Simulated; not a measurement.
# TiSe (zincblende): response to moved atoms and strain, part 2 of 3

Aim: move atoms of TiSe (zincblende) or strain its cell, and read the forces, the stress and the rise in energy. The cell was built by placing the elements on the sites of a structure type; the runs don't test whether it is the stable form.

DFT PBE, scalar-relativistic, plane waves, PAW.

**4. Strain e2 = -0.01, atoms carried along**

Contents of input.yaml:

```yaml
crystal:
  lattice:
    - [0.0, 2.8784108007, 2.9074856573]
    - [2.9074856573, 0.0, 2.9074856573]
    - [2.9074856573, 2.8784108007, 0.0]
  atoms:
    - { symbol: Ti, position: [0.0, 0.0, 0.0], spin: 1.14 }
    - { symbol: Se, position: [0.25, 0.25, 0.25] }
basis:
  ecutwfc: 420
  ecutrho_ratio: 4
kpoints:
  mp_grid: { grid: [10, 10, 10] }
hamiltonian:
  xc: pbe
scf:
  occupations: { method: gaussian, width: 0.05 }
output:
  forces: true
  stress: true
  eigenvalues: true
  populations: true
magnetization:
  spin_polarized: true
```

Run with:

```
$ dft run input.yaml --threads 2 --pin off --max-ram 2662MiB --backend cpu --events-out ev --progress --plain --runs-dir out
```

Output:

```text
Warning: RAYON_NUM_THREADS=2 ignored (pool sized by the plan → 2); use --threads N
Engine: dft, aarch64-unknown-linux-gnu
Pseudopotentials: kind: paw
Pseudopotential: Ti, paw, valence charge 12, recommended cutoff 420 eV (normal), Ti.paw
Pseudopotential: Se, paw, valence charge 16, recommended cutoff 420 eV (normal), Se.paw
Functional definition: PBE
  parameter kappa = 0.804
  parameter beta = 0.06672455060314922
  exchange = pbe_x(kappa = kappa, mu = beta*pi^2/3)
  correlation = pbe_c(beta = beta)
Crystal: 2 atoms, lattice volume = 48.665 Å³
Basis set: ecut = 420 eV, 941 PW (Γ), exchange–correlation on 60×60×60 points (8 copies of the dense FFT grid, shifted against one another)
Bands: 19, of which v1, the nominal top of the filled ones, is band 14 counted from 1 (13 counted from 0)
Symmetry: 8 space group operations
Space group: I-4m2 (ITA 119), of the structure as read, at distance tolerance 3.7e-5 Å
Magnetic group: BNS 119.315 (UNI 975), of the structure as read, at distance tolerance 3.7e-5 Å
k-points: 102 of 1000 (time reversal used)
Non-local potential: Ti, projectors of the file, l = 0: 3, l = 1: 2, l = 2: 3, l = 3: 1
Non-local potential: Se, projectors of the file, l = 0: 2, l = 1: 2, l = 2: 3, l = 3: 1
PAW form: soft (Blöchl's): semilocal exchange-correlation on the pseudo side does not see the compensation charge
PAW one-centre angular grid: Ti, 590 points (default); XC on 64 Gauss nodes
PAW one-centre angular grid: Se, 590 points (default); XC on 64 Gauss nodes
Initial density: superposition of atomic densities (chi_scale 0.1, normalization cell, long waves kept (reshape's long-wave potential 0.00 eV rms))
Starting moments: Σ|m| = 1.14 μB on 1 of 2 sites
Initial wavefunctions: pseudopotential atomic-orbital guess
Functional: x = pbe(κ = 0.804, μ = 0.2195149727645171), c = pbe(β = 0.06672455060314922)
SCF iter   1: F=—  HF=-7969.879309 eV  |F-HF|=—  |Δ(HF+E_count)|=         —  Δρ=4.91e-2 (↑4.91e-2 ↓2.16e-2)  dr2=2.98e0  dr2_m=1.52e-1  M=1.562 μB ∫|m|=1.664 μB  β_m=0.30  ethr=3.10e-3  ⟨swp⟩=5.9  Hψ=16133  notcnv=0
Mixer restart at iter 1: flushing history
preconditioner: auto → Kerker (q_TF=auto, 2.488 Å⁻¹)  [metal: Δε(μ)=0.003 eV  Ē_g=7.060 eV  σ=0.050 eV  W_gap=0.03  n_scr=14 (ndim 8)  ℏωp=16.8 eV  f_vac=0.000  D(μ)=4.13/eV (n_scr^D=58)]
spin=Collinear: Kerker preconditioning applied to the charge; magnetization (m = ρ↑ − ρ↓) channel mixes plain (no charge-response kernel on spin).
SCF iter   2: F=—  HF=-7970.060363 eV  |F-HF|=—  |Δ(HF+E_count)|=   1.81e-1  Δρ=2.67e-2 (↑2.67e-2 ↓1.72e-2)  dr2=1.31e0  dr2_m=2.75e-2  M=1.448 μB ∫|m|=1.543 μB  β_m=0.51  ethr=3.10e-3  ⟨swp⟩=2.0  Hψ=6524  notcnv=0  defer=107
SCF iter   3: F=—  HF=-7970.006576 eV  |F-HF|=—  |Δ(HF+E_count)|=   5.38e-2  Δρ=7.28e-3 (↑7.28e-3 ↓6.68e-3)  dr2=1.12e-1  dr2_m=2.02e-3  M=1.408 μB ∫|m|=1.496 μB  β_m=0.70  ethr=3.10e-3  ⟨swp⟩=2.8  Hψ=6009  notcnv=0  defer=107
SCF iter   4: F=—  HF=-7969.970044 eV  |F-HF|=—  |Δ(HF+E_count)|=   3.65e-2  Δρ=4.09e-3 (↑4.09e-3 ↓2.13e-3)  dr2=1.46e-2  dr2_m=2.00e-3  M=1.385 μB ∫|m|=1.479 μB  β_m=0.82  ethr=4.02e-4  ⟨swp⟩=2.2  Hψ=6591  notcnv=0  defer=107
SCF iter   5: F=—  HF=-7969.977012 eV  |F-HF|=—  |Δ(HF+E_count)|=   6.97e-3  Δρ=1.50e-3 (↑1.50e-3 ↓1.06e-3)  dr2=1.88e-3  dr2_m=4.60e-4  M=1.358 μB ∫|m|=1.452 μB  β_m=0.91  ethr=5.20e-5  ⟨swp⟩=2.0  Hψ=5623  notcnv=0  defer=107
SCF iter   6: F=—  HF=-7969.977874 eV  |F-HF|=—  |Δ(HF+E_count)|=   8.62e-4  Δρ=3.78e-4 (↑3.78e-4 ↓3.48e-4)  dr2=3.55e-4  dr2_m=1.74e-6  M=1.350 μB ∫|m|=1.441 μB  β_m=0.95  ethr=6.70e-6  ⟨swp⟩=2.0  Hψ=5487  notcnv=0  defer=107
SCF iter   7: F=—  HF=-7969.978087 eV  |F-HF|=—  |Δ(HF+E_count)|=   2.12e-4  Δρ=3.78e-4 (↑3.78e-4 ↓1.87e-4)  dr2=5.15e-5  dr2_m=2.93e-5  M=1.339 μB ∫|m|=1.429 μB  β_m=0.84  ethr=1.27e-6  ⟨swp⟩=2.0  Hψ=6568  notcnv=0  defer=107
SCF iter   8: F=—  HF=-7969.978099 eV  |F-HF|=—  |Δ(HF+E_count)|=   1.21e-5  Δρ=2.59e-4 (↑2.59e-4 ↓1.03e-4)  dr2=3.33e-5  dr2_m=1.13e-5  M=1.337 μB ∫|m|=1.426 μB  β_m=0.92  ethr=1.84e-7  ⟨swp⟩=2.0  Hψ=6414  notcnv=0  defer=107
SCF iter   9: F=—  HF=-7969.978110 eV  |F-HF|=—  |Δ(HF+E_count)|=   1.18e-5  Δρ=9.89e-5 (↑9.89e-5 ↓7.04e-5)  dr2=4.29e-6  dr2_m=2.65e-6  M=1.335 μB ∫|m|=1.424 μB  β_m=0.96  ethr=1.19e-7  ⟨swp⟩=2.9  Hψ=6513  notcnv=0  defer=107
SCF iter  10: F=—  HF=-7969.978111 eV  |F-HF|=—  |Δ(HF+E_count)|=   3.56e-7  Δρ=7.89e-6 (↑7.89e-6 ↓7.23e-6)  dr2=1.30e-7  dr2_m=3.21e-9  M=1.333 μB ∫|m|=1.422 μB  β_m=0.98  ethr=1.53e-8  ⟨swp⟩=2.3  Hψ=5242  notcnv=0  defer=107
SCF iter  11: F=—  HF=-7969.978111 eV  |F-HF|=—  |Δ(HF+E_count)|=   1.22e-7  Δρ=7.23e-6 (↑7.23e-6 ↓2.83e-6)  dr2=4.97e-8  dr2_m=4.13e-9  M=1.333 μB ∫|m|=1.422 μB  β_m=0.99  ethr=3.57e-10  ⟨swp⟩=4.9  Hψ=15831  notcnv=0
SCF iter  12: F=-7969.978111 eV  HF=-7969.978111 eV  |F-HF|=1.25e-9  |Δ(HF+E_count)|=   9.84e-9  Δρ=1.06e-6 (↑1.06e-6 ↓7.83e-7)  dr2=1.59e-9  dr2_m=1.70e-11  M=1.333 μB ∫|m|=1.422 μB  ethr=1.77e-10  ⟨swp⟩=3.1  Hψ=10472  notcnv=0
SCF 1 converged in 12 iterations: F = -7969.978111 eV  dr2 = 1.59e-9
Initial density: read from a saved state, or passed on in memory by an earlier SCF of this step, an earlier step, the calling program or the single point that the run made first
Starting moments: Σ|m| = 1.14 μB on 1 of 2 sites; this step starts from the density that it was given
Initial wavefunctions: those read from a saved state, or passed on in memory by an earlier step or the calling program
iter 1 solved again at ethr=5.70e-12 eV; its pass at ethr=3.57e-6 eV (dr2=1.59e-9 eV) is discarded
SCF iter   1: F=—  HF=-7969.978111 eV  |F-HF|=—  |Δ(HF+E_count)|=         —  Δρ=1.06e-6 (↑1.06e-6 ↓7.84e-7)  dr2=1.60e-9  dr2_m=1.70e-11  M=1.333 μB ∫|m|=1.422 μB  ethr=5.70e-12  ⟨swp⟩=1.0  Hψ=21587  notcnv=0
preconditioner: auto → Kerker (q_TF=auto, 2.488 Å⁻¹)  [metal: Δε(μ)=0.001 eV  Ē_g=7.475 eV  σ=0.050 eV  W_gap=0.01  n_scr=14 (ndim 8)  ℏωp=16.8 eV  f_vac=0.024  D(μ)=4.16/eV (n_scr^D=58)]
spin=Collinear: Kerker preconditioning applied to the charge; magnetization (m = ρ↑ − ρ↓) channel mixes plain (no charge-response kernel on spin).
SCF iter   2: F=—  HF=-7969.935743 eV  |F-HF|=—  |Δ(HF+E_count)|=   4.24e-2  Δρ=6.75e-3 (↑6.75e-3 ↓5.71e-3)  dr2=9.26e-2  dr2_m=7.45e-4  M=0.005 μB ∫|m|=0.022 μB  ethr=3.57e-6  ⟨swp⟩=1.0  Hψ=21990  notcnv=0
SCF iter   3: F=—  HF=-7969.973809 eV  |F-HF|=—  |Δ(HF+E_count)|=   3.81e-2  Δρ=2.51e-3 (↑2.51e-3 ↓1.73e-3)  dr2=6.95e-4  dr2_m=1.95e-3  M=1.074 μB ∫|m|=1.139 μB  ethr=3.57e-6  ⟨swp⟩=1.0  Hψ=12742  notcnv=0
SCF iter   4: F=—  HF=-7969.978061 eV  |F-HF|=—  |Δ(HF+E_count)|=   4.25e-3  Δρ=2.20e-4 (↑1.44e-4 ↓2.20e-4)  dr2=2.23e-5  dr2_m=8.78e-6  M=1.312 μB ∫|m|=1.398 μB  ethr=3.57e-6  ⟨swp⟩=1.0  Hψ=10104  notcnv=0
an SCF towards the filling of the open d shells in which the orbitals that avoid the neighbouring atoms hold both spins ahead of the others, with the run's symmetry operations kept, reached no lower state that the run goes on to. This is no proof of a minimum
SCF converged after 12 iterations
Magnetization: 1.3331 μB (14.6666 up, 13.3334 down)
Absolute magnetization: 1.4166 μB (∫|ρ↑−ρ↓|, with the PAW one-centre terms)
Spin contamination: 0.0103 ħ² per cell (⟨S²⟩ above its minimum at these occupations)
Per-site moments (μB) at R_I (Å): [(0.9987933099815277, 1.0352064207064606), (-0.030488785671454743, 1.0352064207064606)]
Free energy (F): -7969.978111 eV
Harris-Foulkes:  -7969.978111 eV  (|F-HF|=1.25e-9)
Internal energy: -7969.972909 eV  (E = F + TS)
E sigma→0 (E₀):  -7969.975510 eV
Entropy (-TS):   -0.005202 eV (-2.601 meV/atom)
Fermi energy:    9.315445 eV
--- Per-component energies (eV) ---
  E_band       = -594.020180
  E_kinetic    = 392.167010
  E_local      = -3681.263752  (includes V_loc(G=0)·N_el)
  E_nonlocal   = -584.999958
  E_hartree    = 1726.724734
  E_xc         = -201.492096
  E_vxc        = -219.900436  (∫ρ·V_xc dr)
  E_paw        = -2960.184681  (= ΣΔE_a)
  E_vpaw       = 46.527370  (= ΣTr[D̂ρ^β])
  E_aug_tail   = -0.000455  (compensation charges beyond the density's cutoff)
  E_ewald      = -2660.923712
  E_smearing   = -0.005202  (= −TS)
  E_closure    = 0.000000  (closes the sum)
  Σ components = -7969.978111   (vs F -7969.978111, Δ=0.00e0)
--- Forces (eV/Å), atoms counted from 1 ---
  atom   1  Ti     0.00000000    -0.00000000     0.00000000
  atom   2  Se     0.00000000     0.00000000    -0.00000000
  max |Σ_I F_I| component: 4.16e-17 eV/Å
--- Stress (GPa, compression-positive) ---
        0.571062       0.000000      -0.000000
        0.000000       0.583734       0.000000
       -0.000000       0.000000       0.571062
  P = ⅓ Tr σ = 0.5753 GPa (5.753 kbar)
--- Band table (eV; the first three rows and the last of 204) ---
  k-point 0 ↑: bands = ["-48.4634", "-39.1176", "-39.1172", "-39.1172", "-39.1086", "-39.1083", "-24.7703", "-24.7703", "-24.7681", "-5.1667", "5.2409", "5.2409", "5.2539", "9.0803", "9.1103", "10.1154", "12.4401", "12.4401", "12.4632"]
  k-point 1 ↑: bands = ["-48.4633", "-39.1175", "-39.1172", "-39.1171", "-39.1086", "-39.1083", "-24.7728", "-24.7708", "-24.7690", "-5.1153", "5.0360", "5.2609", "5.2724", "9.0581", "9.0853", "10.4319", "12.1637", "12.3442", "12.3573"]
  k-point 2 ↑: bands = ["-48.4630", "-39.1174", "-39.1171", "-39.1168", "-39.1086", "-39.1083", "-24.7804", "-24.7720", "-24.7703", "-4.9773", "4.5803", "5.3088", "5.3278", "9.0358", "9.0546", "10.8432", "11.8143", "12.0644", "12.0719"]
  k-point 101 ↓: bands = ["-47.4160", "-39.1243", "-39.1243", "-39.1236", "-39.1165", "-39.1164", "-23.7487", "-23.7352", "-23.7352", "-4.3986", "3.9239", "5.6741", "5.6741", "8.8161", "10.4313", "10.8193", "10.8193", "10.9340", "14.0449"]
--- Löwdin populations: 2 sites ---
  site symbol       q [e]    m [muB]
     0     Ti     11.4134     1.3903
     1     Se     16.4282    -0.0925
  spilling = 0.005657 (of n_electrons = 28.000000)
```

Run time: 33 s. Hardware: 2 threads of Arm Neoverse V2, shared host; peak memory 0.75 GiB.

Read off: volume 24.333 Å³/atom, pressure 0.58 GPa, metallic, spin moments in the atoms' spheres Ti 1.00 μB.

**5. Strain e5 = -0.01, atoms carried along**

input.yaml, as its differences from that of step 4:

```diff
@@ -2,5 +2,5 @@
   lattice:
-    - [0.0, 2.8784108007, 2.9074856573]
-    - [2.9074856573, 0.0, 2.9074856573]
-    - [2.9074856573, 2.8784108007, 0.0]
+    - [-0.0145374283, 2.9074856573, 2.9074856573]
+    - [2.892948229, 0.0, 2.892948229]
+    - [2.9074856573, 2.9074856573, -0.0145374283]
   atoms:
```

Run with:

```
$ dft run input.yaml --threads 2 --pin off --max-ram 2662MiB --backend cpu --events-out ev --progress --plain --runs-dir out
```

Output:

```text
Warning: RAYON_NUM_THREADS=2 ignored (pool sized by the plan → 2); use --threads N
[... 9 set-up lines as earlier in the session ...]
Crystal: 2 atoms, lattice volume = 49.155 Å³
Basis set: ecut = 420 eV, 941 PW (Γ), exchange–correlation on 60×60×60 points (8 copies of the dense FFT grid, shifted against one another)
Bands: 19, of which v1, the nominal top of the filled ones, is band 14 counted from 1 (13 counted from 0)
[... 2 set-up lines as earlier in the session ...]
Magnetic group: BNS 44.229 (UNI 327), of the structure as read, at distance tolerance 3.7e-5 Å
k-points: 171 of 1000 (time reversal used)
[... 6 set-up lines as earlier in the session ...]
Starting moments: Σ|m| = 1.14 μB on 1 of 2 sites
[... 2 set-up lines as earlier in the session ...]
SCF iter   1: F=—  HF=-7969.899355 eV  |F-HF|=—  |Δ(HF+E_count)|=         —  Δρ=5.14e-2 (↑5.14e-2 ↓2.08e-2)  dr2=3.07e0  dr2_m=1.91e-1  M=1.632 μB ∫|m|=1.737 μB  β_m=0.30  ethr=3.10e-3  ⟨swp⟩=5.9  Hψ=26950  notcnv=0
Mixer restart at iter 1: flushing history
preconditioner: auto → Kerker (q_TF=auto, 2.484 Å⁻¹)  [metal: Δε(μ)=0.003 eV  Ē_g=7.027 eV  σ=0.050 eV  W_gap=0.03  n_scr=14 (ndim 8)  ℏωp=16.7 eV  f_vac=0.000  D(μ)=3.72/eV (n_scr^D=50)]
spin=Collinear: Kerker preconditioning applied to the charge; magnetization (m = ρ↑ − ρ↓) channel mixes plain (no charge-response kernel on spin).
SCF iter   2: F=—  HF=-7970.067535 eV  |F-HF|=—  |Δ(HF+E_count)|=   1.68e-1  Δρ=2.73e-2 (↑2.73e-2 ↓1.68e-2)  dr2=1.33e0  dr2_m=3.21e-2  M=1.492 μB ∫|m|=1.591 μB  β_m=0.50  ethr=3.10e-3  ⟨swp⟩=2.0  Hψ=10982  notcnv=0  defer=180
SCF iter   3: F=—  HF=-7970.010889 eV  |F-HF|=—  |Δ(HF+E_count)|=   5.66e-2  Δρ=7.47e-3 (↑7.47e-3 ↓6.98e-3)  dr2=1.20e-1  dr2_m=2.54e-3  M=1.427 μB ∫|m|=1.520 μB  β_m=0.69  ethr=3.10e-3  ⟨swp⟩=2.8  Hψ=9947  notcnv=0  defer=180
SCF iter   4: F=—  HF=-7969.970284 eV  |F-HF|=—  |Δ(HF+E_count)|=         —  Δρ=3.83e-3 (↑3.83e-3 ↓2.06e-3)  dr2=1.39e-2  dr2_m=1.66e-3  M=1.414 μB ∫|m|=1.512 μB  β_m=0.69  ethr=4.30e-4  ⟨swp⟩=2.2  Hψ=10938  notcnv=0  defer=180
Mixer restart at iter 4: flushing history
SCF iter   5: F=—  HF=-7969.976337 eV  |F-HF|=—  |Δ(HF+E_count)|=   6.05e-3  Δρ=1.59e-3 (↑1.59e-3 ↓1.18e-3)  dr2=4.58e-3  dr2_m=2.47e-4  M=1.406 μB ∫|m|=1.503 μB  β_m=0.85  ethr=4.97e-5  ⟨swp⟩=2.2  Hψ=9466  notcnv=0  defer=180
SCF iter   6: F=—  HF=-7969.977845 eV  |F-HF|=—  |Δ(HF+E_count)|=   1.51e-3  Δρ=4.33e-4 (↑4.33e-4 ↓4.24e-4)  dr2=5.54e-4  dr2_m=1.10e-5  M=1.394 μB ∫|m|=1.490 μB  β_m=0.92  ethr=1.63e-5  ⟨swp⟩=2.0  Hψ=8038  notcnv=0  defer=180
SCF iter   7: F=—  HF=-7969.978355 eV  |F-HF|=—  |Δ(HF+E_count)|=   5.11e-4  Δρ=3.00e-4 (↑3.00e-4 ↓2.02e-4)  dr2=2.12e-4  dr2_m=2.08e-6  M=1.392 μB ∫|m|=1.487 μB  β_m=0.91  ethr=1.98e-6  ⟨swp⟩=2.0  Hψ=10923  notcnv=0  defer=180
SCF iter   8: F=—  HF=-7969.978382 eV  |F-HF|=—  |Δ(HF+E_count)|=   2.69e-5  Δρ=1.39e-4 (↑1.39e-4 ↓1.12e-4)  dr2=2.21e-5  dr2_m=3.71e-6  M=1.389 μB ∫|m|=1.483 μB  β_m=0.96  ethr=7.56e-7  ⟨swp⟩=2.0  Hψ=10974  notcnv=0  defer=180
SCF iter   9: F=—  HF=-7969.978398 eV  |F-HF|=—  |Δ(HF+E_count)|=   1.60e-5  Δρ=1.46e-4 (↑1.46e-4 ↓5.06e-5)  dr2=1.04e-5  dr2_m=3.15e-6  M=1.386 μB ∫|m|=1.480 μB  β_m=0.98  ethr=7.89e-8  ⟨swp⟩=2.0  Hψ=10973  notcnv=0  defer=180
SCF iter  10: F=—  HF=-7969.978402 eV  |F-HF|=—  |Δ(HF+E_count)|=   4.01e-6  Δρ=2.23e-5 (↑2.23e-5 ↓2.09e-5)  dr2=1.41e-6  dr2_m=1.86e-8  M=1.386 μB ∫|m|=1.480 μB  β_m=0.99  ethr=3.72e-8  ⟨swp⟩=2.0  Hψ=11349  notcnv=0  defer=180
SCF iter  11: F=—  HF=-7969.978403 eV  |F-HF|=—  |Δ(HF+E_count)|=   7.79e-7  Δρ=1.31e-5 (↑1.31e-5 ↓8.51e-6)  dr2=3.02e-7  dr2_m=1.99e-8  M=1.386 μB ∫|m|=1.480 μB  β_m=0.99  ethr=5.05e-9  ⟨swp⟩=2.1  Hψ=10702  notcnv=0  defer=180
SCF iter  12: F=—  HF=-7969.978403 eV  |F-HF|=—  |Δ(HF+E_count)|=   9.85e-8  Δρ=6.01e-6 (↑6.01e-6 ↓1.96e-6)  dr2=3.81e-8  dr2_m=3.15e-9  M=1.386 μB ∫|m|=1.479 μB  β_m=1.00  ethr=3.57e-10  ⟨swp⟩=4.7  Hψ=24566  notcnv=0
SCF iter  13: F=-7969.978403 eV  HF=-7969.978403 eV  |F-HF|=2.26e-9  |Δ(HF+E_count)|=  9.18e-10  Δρ=2.38e-6 (↑2.38e-6 ↓6.26e-7)  dr2=4.31e-9  dr2_m=5.60e-10  M=1.386 μB ∫|m|=1.479 μB  ethr=1.36e-10  ⟨swp⟩=3.0  Hψ=17108  notcnv=0
SCF 1 converged in 13 iterations: F = -7969.978403 eV  dr2 = 4.31e-9
[... 1 set-up line as earlier in the session ...]
Starting moments: Σ|m| = 1.14 μB on 1 of 2 sites; this step starts from the density that it was given
[... 1 set-up line as earlier in the session ...]
iter 1 solved again at ethr=1.54e-11 eV; its pass at ethr=3.57e-6 eV (dr2=4.30e-9 eV) is discarded
SCF iter   1: F=—  HF=-7969.978403 eV  |F-HF|=—  |Δ(HF+E_count)|=         —  Δρ=2.38e-6 (↑2.38e-6 ↓6.26e-7)  dr2=4.30e-9  dr2_m=5.60e-10  M=1.386 μB ∫|m|=1.479 μB  ethr=1.54e-11  ⟨swp⟩=1.0  Hψ=36072  notcnv=0
preconditioner: auto → Kerker (q_TF=auto, 2.484 Å⁻¹)  [metal: Δε(μ)=0.002 eV  Ē_g=7.440 eV  σ=0.050 eV  W_gap=0.03  n_scr=14 (ndim 8)  ℏωp=16.7 eV  f_vac=0.025  D(μ)=4.14/eV (n_scr^D=58)]
spin=Collinear: Kerker preconditioning applied to the charge; magnetization (m = ρ↑ − ρ↓) channel mixes plain (no charge-response kernel on spin).
SCF iter   2: F=—  HF=-7969.932270 eV  |F-HF|=—  |Δ(HF+E_count)|=   4.61e-2  Δρ=6.68e-3 (↑6.68e-3 ↓6.53e-3)  dr2=1.06e-1  dr2_m=6.31e-4  M=-0.039 μB ∫|m|=0.044 μB  ethr=3.57e-6  ⟨swp⟩=1.0  Hψ=36965  notcnv=0
SCF iter   3: F=—  HF=-7969.972524 eV  |F-HF|=—  |Δ(HF+E_count)|=   4.03e-2  Δρ=2.22e-3 (↑1.61e-3 ↓2.22e-3)  dr2=3.44e-4  dr2_m=1.61e-3  M=1.093 μB ∫|m|=1.159 μB  ethr=3.57e-6  ⟨swp⟩=1.0  Hψ=21466  notcnv=0
SCF iter   4: F=—  HF=-7969.978361 eV  |F-HF|=—  |Δ(HF+E_count)|=   5.84e-3  Δρ=4.77e-4 (↑4.77e-4 ↓1.99e-4)  dr2=7.64e-5  dr2_m=4.66e-5  M=1.368 μB ∫|m|=1.459 μB  ethr=3.57e-6  ⟨swp⟩=1.0  Hψ=16253  notcnv=0
an SCF towards the filling of the open d shells in which the orbitals that avoid the neighbouring atoms hold both spins ahead of the others, with the run's symmetry operations kept, reached no lower state that the run goes on to. This is no proof of a minimum
SCF converged after 13 iterations
Magnetization: 1.3857 μB (14.6929 up, 13.3071 down)
Absolute magnetization: 1.4737 μB (∫|ρ↑−ρ↓|, with the PAW one-centre terms)
Spin contamination: 0.0104 ħ² per cell (⟨S²⟩ above its minimum at these occupations)
Per-site moments (μB) at R_I (Å): [(1.0350320982940946, 1.0351977363438145), (-0.03256667612587465, 1.0351977363438145)]
Free energy (F): -7969.978403 eV
Harris-Foulkes:  -7969.978403 eV  (|F-HF|=2.26e-9)
Internal energy: -7969.973234 eV  (E = F + TS)
E sigma→0 (E₀):  -7969.975819 eV
Entropy (-TS):   -0.005169 eV (-2.584 meV/atom)
Fermi energy:    9.191932 eV
--- Per-component energies (eV) ---
  E_band       = -597.006025
  E_kinetic    = 391.912521
  E_local      = -3696.104629  (includes V_loc(G=0)·N_el)
  E_nonlocal   = -584.907370
  E_hartree    = 1732.695848
  E_xc         = -201.378986
  E_vxc        = -219.747068  (∫ρ·V_xc dr)
  E_paw        = -2960.232205  (= ΣΔE_a)
  E_vpaw       = 46.450902  (= ΣTr[D̂ρ^β])
  E_aug_tail   = -0.000461  (compensation charges beyond the density's cutoff)
  E_ewald      = -2651.957952
  E_smearing   = -0.005169  (= −TS)
  E_closure    = 0.000000  (closes the sum)
  Σ components = -7969.978403   (vs F -7969.978403, Δ=0.00e0)
--- Forces (eV/Å), atoms counted from 1 ---
  atom   1  Ti    -0.00000000    -0.11970633     0.00000000
  atom   2  Se     0.00000000     0.11970669    -0.00000000
  max |Σ_I F_I| component: 3.65e-7 eV/Å
--- Stress (GPa, compression-positive) ---
        0.061352      -0.000000       0.449960
       -0.000000       0.068100       0.000000
        0.449960       0.000000       0.061352
  P = ⅓ Tr σ = 0.0636 GPa (0.636 kbar)
--- Band table (eV; the first three rows and the last of 342) ---
  k-point 0 ↑: bands = ["-48.5960", "-39.2260", "-39.2258", "-39.2257", "-39.2172", "-39.2172", "-24.9023", "-24.9017", "-24.9012", "-5.2498", "5.1396", "5.1486", "5.1583", "8.9667", "8.9670", "9.9477", "12.2715", "12.2793", "12.2882"]
  k-point 1 ↑: bands = ["-48.5959", "-39.2259", "-39.2258", "-39.2256", "-39.2172", "-39.2172", "-24.9042", "-24.9027", "-24.9019", "-5.2000", "4.9346", "5.1666", "5.1789", "8.9435", "8.9459", "10.2627", "11.9925", "12.1791", "12.1925"]
  k-point 2 ↑: bands = ["-48.5956", "-39.2258", "-39.2256", "-39.2255", "-39.2172", "-39.2172", "-24.9114", "-24.9038", "-24.9030", "-5.0663", "4.4810", "5.2173", "5.2288", "8.9170", "8.9239", "10.6854", "11.6357", "11.8995", "11.9167"]
  k-point 170 ↓: bands = ["-47.5110", "-39.2334", "-39.2332", "-39.2324", "-39.2257", "-39.2256", "-23.8471", "-23.8327", "-23.8187", "-4.5056", "3.8263", "5.5781", "5.6173", "8.7215", "10.3102", "10.6963", "10.7304", "10.8490", "13.9126"]
--- Löwdin populations: 2 sites ---
  site symbol       q [e]    m [muB]
     0     Ti     11.4056     1.4438
     1     Se     16.4378    -0.0962
  spilling = 0.005591 (of n_electrons = 28.000000)
```

Wall time 58 s (2 threads of Arm Neoverse V2, shared host); peak memory 1 GiB.

Result: volume 24.578 Å³/atom, pressure 0.06 GPa, no gap, spin moments in the atoms' spheres Ti 1.04 μB.

Forces on the atoms, as numbers:

| atom | x (eV/Å) | y (eV/Å) | z (eV/Å) |
| --- | --- | --- | --- |
| Ti1 | 0.000 | -0.120 | 0.000 |
| Se2 | 0.000 | 0.120 | 0.000 |

(Continued in part 3 of 3.)
